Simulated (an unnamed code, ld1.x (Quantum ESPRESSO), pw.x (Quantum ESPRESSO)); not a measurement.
# Os (Z = 76): does the TM potential hold in the solid?

```
Element                 : Os (Z = 76)
Generator               : ld1.x (Quantum ESPRESSO) 7.5
Type                    : norm-conserving Troullier–Martins (Kleinman–Bylander form)
Functional              : PBEsol
Relativity              : scalar-relativistic
Frozen core             : [Xe] 4f14
Valence charge          : 8
Reference configuration : 5d6 6s0 6p0 (charge +2)
Partial waves           : 6p (bound, empty): rc 3.00 bohr; 5d (bound): rc 1.65 bohr; 6s (bound, empty): rc 2.05 bohr
Local potential         : the s channel
Core correction         : none
```

Atomic tests: cutoffs needed: 35 Ry and 55 Ry (the cutoffs (Ry, on a coarse ladder) from which the occupation-weighted sum of valence levels, in a spherical-Bessel basis at the reference potential, stays within 10 and 1 mRy of its value at 400 Ry); ghost test: no extra level below or beside the all-electron valence levels (p, d, s, f tested) (spherical-Bessel basis up to 400 Ry, 20 bohr box); largest excitation error: -74 meV (all-electron minus pseudo) for 5d5 6s0 6p0, out of 7 test configurations.

Crystal test: fcc Os in pw.x 7.5, no spin, 15³ k-points, Fermi–Dirac smearing 0.01 Ry, cutoffs 70/280 Ry. The reference is all-electron LAPW (unnamed code) with the same functional, mesh and smearing; V0 and B0 come from Birch–Murnaghan fits to the pressures at five volumes. Errors are pseudo minus all-electron; Δ is the rms difference of the E(V) curves that follow from these fits, minima aligned, over ±6 % about the mean V0. Mesh and smearing are coarse, so the numbers serve the comparison and aren't converged zero-temperature values; the lattice is a test structure that the element need not adopt.

All-electron: a0 = 3.821 Å (V0 = 13.94 Å³/atom), B0 = 421.5 GPa.

Question: How far does the potential miss the all-electron equation of state?

Answer: mean pressure error (GPa): +1.92; a0 (Å): 3.826; a0 error (%): +0.14; B0 error (%): +3.0; Δ (meV/atom): 5.8. The largest radius (3.00 bohr) exceeds half the bond length (2.55 bohr), so the spheres overlap, which is one possible source of error among others.

| V (Å³/atom) | P all-electron (GPa) | P pseudo (GPa) |
| --- | --- | --- |
| 13.250 | 24.33 | 27.43 |
| 13.598 | 11.25 | 13.67 |
| 13.947 | -0.08 | 1.75 |
| 14.296 | -9.89 | -8.55 |
| 14.644 | -18.38 | -17.46 |

Question: At the middle volume, how do free energy and pressure move when the wave cutoff is lowered (ecutrho kept at four times it)?

Answer:

```tsv
cutoff (Ry)	shift of F (meV/atom)	shift of P (GPa)
32	+202.3	-16.51
42	+20.8	-0.03
56	+10.1	-0.44
```

The run at the middle volume (120 k-points, 9 iterations) took about 17 s on one core of a shared host (Neoverse-V1, 32 threads, 247 GiB, load 12).
